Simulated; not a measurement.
Level of theory: DFT PBE, scalar-relativistic, plane waves, PAW. All cells share a 420 eV cutoff and Γ-centred k meshes spaced at most about 0.3 Å⁻¹ (about 0.25 or finer for metals, 2π included). No spin polarisation.

These are static total energies at zero pressure.

Problem. Which of these relaxed structures of Sc2BP3 is the lowest in energy?
1.

```
Sc B P
1.0
     7.05220    0.00000    0.00000
     0.00000    7.05220    0.00000
     0.00000    0.00000    4.34061
Sc B P
4 2 6
Cartesian
  5.3784 1.6738 0.0000
  1.6738 5.3784 0.0000
  1.8523 1.8523 2.1703
  5.1999 5.1999 2.1703
  0.0000 0.0000 0.0000
  3.5261 3.5261 2.1703
  0.0000 3.5261 1.0852
  0.0000 3.5261 3.2555
  3.5261 0.0000 1.0852
  3.5261 0.0000 3.2555
  0.0000 0.0000 2.1703
  3.5261 3.5261 0.0000
```

2.

```
Sc B P
1.0
     3.88189    0.00000    0.00000
     0.00000    3.88189    0.00000
     0.00000    0.00000    8.54877
Sc B P
2 1 3
Direct
  0.50000 0.00000 0.19157
  0.00000 0.50000 0.80843
  0.50000 0.50000 0.50000
  0.00000 0.00000 0.37879
  0.00000 0.00000 0.62121
  0.50000 0.50000 0.00000
```

Solution. 1. The other, cell 2, lies 0.33 eV/atom higher. Forms: cell 1 P4_2/mnm; cell 2 P-4m2. Cell 1 holds P–P chains (shortest 2.17 Å); cell 2 holds P–P pairs (shortest 2.07 Å). Both come from invented guesses. The lowest form computed isn't among them: it has space group Pm (No. 6), 15.5 Å³/atom and lies 0.47 eV/atom below the best shown.

Cells relaxed within their symmetry can be saddle points. Some candidate types were left out of the draw beforehand, so a known form may be missing.
